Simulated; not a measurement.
The cell below belongs to a search over invented structures; it isn't taken from experiment.

Input and command of a plane-wave DFT calculation:

```yaml
crystal:
  lattice:
    - [3.3206449, 0.0, 0.0]
    - [0.0, 2.68261014, 3.85977596]
    - [0.0, -2.68261014, 3.85977596]
  atoms:
    - { symbol: Mn, position: [0.5, 0.39940579, 0.39940579], spin: 4.0 }
    - { symbol: Fe, position: [0.5, 0.7944681, 0.7944681], spin: 4.0 }
    - { symbol: Pt, position: [0.0, 0.21840124, 0.21840124] }
    - { symbol: Pt, position: [0.5, 0.07224188, 0.07224188] }
basis:
  ecutwfc: 420
kpoints:
  mp_grid: { grid: [6, 4, 4] }
hamiltonian:
  xc: pbe
scf:
  occupations: { method: gaussian, width: 0.1 }
  lower_state_search: "off"
output:
  forces: true
  stress: true
  eigenvalues: true
  populations: true
magnetization:
  spin_polarized: true
relax:
  adjacent_minimum: "off"
  f_tol: 0.04
  max_steps: 70
  cell: { stress_tol: 0.4 }
```

```bash
dft run input.yaml --threads 4 --pin off --max-ram 8192MiB --backend cpu --events-out ev --progress --plain --runs-dir out
```

Processor: Intel(R) Xeon(R) Platinum 8259CL CPU @ 2.50GHz (Skylake/Cascade Lake), 4 threads, on a host shared with other jobs.

Problem. Estimate time, memory and problem size.

Solution. About 2.9 min, peak memory 0.56 GiB. It solves 45 bands at 28 k points (after reduction by symmetry) with about 1341 plane waves (on the last cell), in 357 SCF iterations over 30 ionic steps.
